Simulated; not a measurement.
# What strain does to YN (zincblende)

YN built on the zincblende prototype, relaxed with r2SCAN. Space group F-43m (No. 216), cubic; conventional cell a = 5.267 Å, 18.27 Å³ an atom. Y is surrounded by 4 N at 2.28 Å; N is surrounded by 4 Y at 2.28 Å.

The axes x, y and z are those of this cell:
```xyz
2
Lattice="0.0000 2.6337 2.6337 2.6337 0.0000 2.6337 2.6337 2.6337 0.0000" Properties=species:S:1:pos:R:3 pbc="T T T"
Y     0.0000    0.0000    0.0000
N     1.3169    1.3169    1.3169
```

Unstrained: PBE gives an indirect gap of 2.075 eV, from W to Γ; the least direct gap is 2.215 eV at W. With r2SCAN the valence top lies at W and the conduction bottom at Γ, 2.508 eV higher; the smallest vertical gap, at W, is 2.581 eV. The HSE06 gap is indirect, 3.055 eV (W to Γ), below the direct gap of 3.252 eV at W. Meshes: PBE 8×8×8, r2SCAN 8×8×8, HSE06 6×6×6. Strains are changes of length per length. After each strain the atoms were relaxed again with r2SCAN within the symmetry that the strain leaves, so tilts or polar shifts that break it weren't tested; points keep the names that they have in the unstrained zone. The calculation is spin-unpolarised, and the structure need not be a phase that has been made.

Changes of the least gap in eV (an overlap counts as a negative gap):
```
                                                       strain  volume change (%)  space group     PBE  r2SCAN   HSE06  energy rise, r2SCAN (meV/atom)
epitaxial -5.11 % in the xy plane, free normal strain +6.58 %               -4.0        I-4m2  -0.232  -0.310  -0.192                            33.5
                                     uniaxial +3.96 % along x               +4.0        I-4m2  -0.139  -0.141  -0.151                            12.6
                           biaxial -2.91 % in x and y, z held               -5.7        I-4m2  +0.105  +0.039  +0.135                            25.2
```

Epitaxial -5.11 % in the xy plane, free normal strain +6.58 %. HSE06: the gap goes from 3.055 to 2.863 eV (-0.192 eV); it turns from indirect (W → Γ) to direct (X). Stress change with r2SCAN, compression positive: xx +6.43, yy +6.43, zz 0.00 GPa.

Uniaxial +3.96 % along x, other directions held. HSE06: the gap goes from 3.055 to 2.904 eV (-0.151 eV); the edges go from W → Γ to (1/6, -1/2, -1/3) → Γ. Stress change with r2SCAN, compression positive: xx -5.56, yy -3.76, zz -3.76 GPa.

Biaxial -2.91 % in x and y, z held. HSE06: the gap goes from 3.055 to 3.190 eV (+0.135 eV); the edges go from W → Γ to (0.281, -1/2, -0.219) → Γ. Stress change with r2SCAN, compression positive: xx +8.02, yy +8.02, zz +7.20 GPa.

Where an edge lies off the special points, it is a point of the mesh or the k point where a search put PBE's edge or least direct gap, reused for the other functionals, whose own edges may lie a little apart.

Coordinates of k points refer to the reciprocal vectors of the primitive cell of the runs.

The meshes of the hybrids are coarse, so their gaps aren't converged to the digits shown.

Wall-clock times with 2 atoms in the input: PBE single point (4 runs), 1.3 to 1.9 s each; r2SCAN single point (4 runs), 2.5 to 4 s each; HSE06 single point (4 runs), 35 to 52 s each. They ran on 2 to 4 threads (processor not recorded). The times give a sense of scale, and aren't a controlled comparison. The program was a development build.
